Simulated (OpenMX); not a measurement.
The system is SnGe.

```
Sn Ge
1.0
     0.00000    2.90110    2.90110
     2.90110    0.00000    2.90110
     2.90110    2.90110    0.00000
Sn Ge
1 1
Direct
  0.50000 0.50000 0.50000
  0.00000 0.00000 0.00000
```

The cell was built by a generator and needn't be a form met in nature.

Base run:

```yaml
Program: OpenMX 3.8.5
Functional: PBE
Potentials_or_basis: OpenMX 2013 PBE set, Sn7.0-s3p2d2, Ge7.0-s3p2d2, grid cutoff 500 Ry
k_mesh: 7 × 7 × 7
Occupations: fermi-dirac, width 0.05 eV
Spin: no spin polarisation
```

Its results: pressure 1.4 GPa.

Problem. The run is repeated on the same cell with these changes: potentials or basis from OpenMX 2013 PBE set, Sn7.0-s3p2d2, Ge7.0-s3p2d2, grid cutoff 500 Ry to OpenMX 2013 PBE set, Sn7.0-s3p2d2f1, Ge7.0-s3p2d2f1, grid cutoff 500 Ry. What comes out?

Solution. Pressure -3.8 GPa.

Caveats: the basis of atomic orbitals isn't converged, which shifts pressures, moduli and gaps.

Run times: of two timed runs behind this (PBE band structure; inputs of 2 atoms), the shorter took 79 s of wall time and the longer 2.2 min, on one thread of Arm Neoverse V1. Launch command: `openmx SnGe.dat -nt 1 > SnGe.std`. The hosts were shared with other jobs.
